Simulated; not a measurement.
# What DFT gives for ThSi₂Pt₂

```
Si Pt Th
1.0
     0.05530    4.26810   -0.07381
     4.19490    0.05530    0.06589
     2.04934    2.24656   -4.80323
Si Pt Th
2 2 1
Direct
  0.37831 0.36406 0.25603
  0.61583 0.60369 0.74676
  0.73544 0.25553 0.50059
  0.27318 0.76211 0.50000
  0.00500 0.02167 0.00022
```

Level: r2SCAN, no spin polarisation; 500 eV; 5×5×4 (shifted by 0.5, 0.5, 0.5 steps) mesh; fermi-dirac occupations (width 0.1 eV); the program, fixed geometry.

Stress: The pressure is 13.5 GPa (compression positive), so with the atoms held at these fractions the cell would first expand; the forces are large, so a full relaxation may end otherwise. The principal stresses 9.4, 11.5, 19.6 GPa differ, so its shape would change too.
Forces: The largest is on Si2: 2.62 eV/Å, components (1.70, 1.24, -1.56). It makes 151° with the line to a nearest neighbour, Pt3 at 2.27 Å, pointing away from it.
Electronic structure: It is a metal, with about 2.5 states/eV a cell as the mean within 0.25 eV of the Fermi level, mostly Pt d (29 %), Th d (23 %) and Si p (22 %).
Formation energy: -0.97 eV an atom against the elements' usual phases (free molecules for gases, crystals otherwise, with no correction for O₂ or N₂), so it is bound against them; other compounds may still compete. Relaxing would lower it.

Origin: a known structure type with other elements, at an estimated volume, so it need not be a known compound. Caveats: the k mesh is coarse if the cell is a metal; atoms or cell far from equilibrium.

Timing: the run behind this (5 atoms in its input) took 21 s of wall time on one thread (processor not recorded). The program was a development build.
